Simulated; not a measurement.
**Cd3SnS4, before and after**

The guess for Cd3SnS4 was made by a generator: species swapped into a database cell of Ba3SnS4 (Pm-3m, No. 221), with Cd on the Ba sites. Its size is a rough estimate.

start:

Space group Pm-3m (No. 221). a = 5.957 Å, b = 5.957 Å, c = 5.957 Å, α = 90.00°, β = 90.00°, γ = 90.00°
```json
{"atom": "Cd", "site": "3d", "symmetry": "4/mm.m", "x": "0.0000", "y": "0.0000", "z": "0.5000"}
{"atom": "Sn", "site": "1b", "symmetry": "m-3m", "x": "0.5000", "y": "0.5000", "z": "0.5000"}
{"atom": "S", "site": "1a", "symmetry": "m-3m", "x": "0.0000", "y": "0.0000", "z": "0.0000"}
{"atom": "S", "site": "3c", "symmetry": "4/mm.m", "x": "0.5000", "y": "0.5000", "z": "0.0000"}
```

Method: DFT PBE, scalar-relativistic, plane waves, PAW. Cutoff 420 eV, Gaussian smearing, Γ-centred meshes. Cell and atoms relax first on a coarse mesh, the cell is then made exact in the group found at 0.06 to 0.08 Å, and last on a converged mesh; the steps can't lower the symmetry of their start. No spin polarisation.

end:

Space group Pm-3m (No. 221). a = 5.576 Å, b = 5.576 Å, c = 5.576 Å, α = 90.00°, β = 90.00°, γ = 90.00°
| atom | site | symmetry | x | y | z |
| --- | --- | --- | --- | --- | --- |
| Cd | 3d | 4/mm.m | 0.0000 | 0.0000 | 0.5000 |
| Sn | 1b | m-3m | 0.5000 | 0.5000 | 0.5000 |
| S | 1a | m-3m | 0.0000 | 0.0000 | 0.0000 |
| S | 3c | 4/mm.m | 0.5000 | 0.5000 | 0.0000 |

The symmetry stays Pm-3m (No. 221). The volume per atom shrinks by 18.0 %, from 26.4 to 21.7 Å³. The shortest distance goes from 2.98 Å (Cd–S and Sn–S) to 2.79 Å (Cd–S and Sn–S).

```yaml
Volume_per_atom: 21.67 Å³
Density: 5.60 g/cm³
Energy_over_the_elements: −0.49 eV/atom
Gap_on_the_6×6×6_mesh_of_the_8-atom_cell: 0 eV (a metal)
```

Formation energies are uncorrected and refer to the elements' standard structures at the same level. The references include grey tin.

The last run used Gaussian smearing of 0.10 eV. The reference form of S is held partly by dispersion forces, which this level lacks. A structure relaxed within its symmetry needn't be a true minimum. Another cell of the same search, in I-42m, lies 33 meV/atom lower, so this cell isn't the stable form at this level.

Timing: 3 of the runs behind this (PBE cell relaxation; inputs of 8 atoms) needed 29 s to 4.5 min of wall time each, on one thread of Intel Xeon at 2.5 GHz (Skylake/Cascade Lake). Launch command: `dft run input.yaml --threads 1 --pin off --max-ram 2560MiB --backend cpu --events-out ev --progress --plain --runs-dir out`. The hosts were shared, and the program was a development build.
